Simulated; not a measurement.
A crystal relaxed with r2SCAN has space group P2/c (No. 13) and a = 4.198 Å, b = 5.180 Å, c = 4.619 Å, β = 91.2°.

| atom | site | x | y | z |
| --- | --- | --- | --- | --- |
| Si | 2f | 0.5000 | 0.6489 | 0.2500 |
| Xx | 2e | 0.0000 | 0.8377 | 0.7500 |
| O | 4g | 0.2405 | 0.8770 | 0.0897 |
| O | 4g | 0.7223 | 0.6086 | 0.9293 |

The r2SCAN gap is indirect, 4.278 eV (Γ–Z (0.19 of the way from Γ) to Γ), below the direct gap of 4.280 eV at Γ. Least and direct gap differ so little that the kind isn't settled. With HSE06 the gap is 5.47 eV and direct, at Γ. With PBE the gap is 3.51 eV and direct, at Γ. Meshes: r2SCAN 6×6×6, HSE06 4×4×4, PBE 6×6×6. r2SCAN's ε∞ is 3.8, 3.6 and 3.7 along x, y and z.

Task: Which element is Xx?
A. Sn
B. C
C. Ge
D. Pb

Result: C. Xx is Ge: SiGeO₄ on the sites of monoclinic HfO2 (relaxed group P2/c). Si has 6 O at 1.76–1.82 Å; Ge has 6 O at 1.86–1.95 Å; O has 1 Si at 1.76 Å and 2 Ge at 1.86–1.95 Å; O has 2 Si at 1.78–1.82 Å and 1 Ge at 1.87 Å.

Simulation only: spin-unpolarised, and no claim that this is the phase found in nature.

The runs are scalar-relativistic, without spin-orbit coupling.

Where an edge lies off the special points, it is a point of the mesh or the k point where a search put PBE's edge or least direct gap, reused for the other functionals, whose own edges may lie a little apart; PBE's own value is read along its path and can be a few hundredths of an eV high.

The meshes of the hybrids are coarse, so their gaps aren't converged to the digits shown.

For a response run the program warns that the ground state's bands aren't all converged, so ε∞ carries an extra error.

Time and hardware: 7 timed runs behind this (inputs of 12 atoms) took 9.6 to 73 s of wall time each (median 37 s), on one NVIDIA H100 GPU, with 2 threads of AMD EPYC 7R13 (Zen 3). Of these: r2SCAN single point, 9.6 s; PBE band structure, 10 s; r2SCAN relaxation, 16 s; PBE relaxation, 37 s; HSE06 single point, 71 s. This isn't a like-for-like benchmark. The hosts were shared, and the program was a development build.
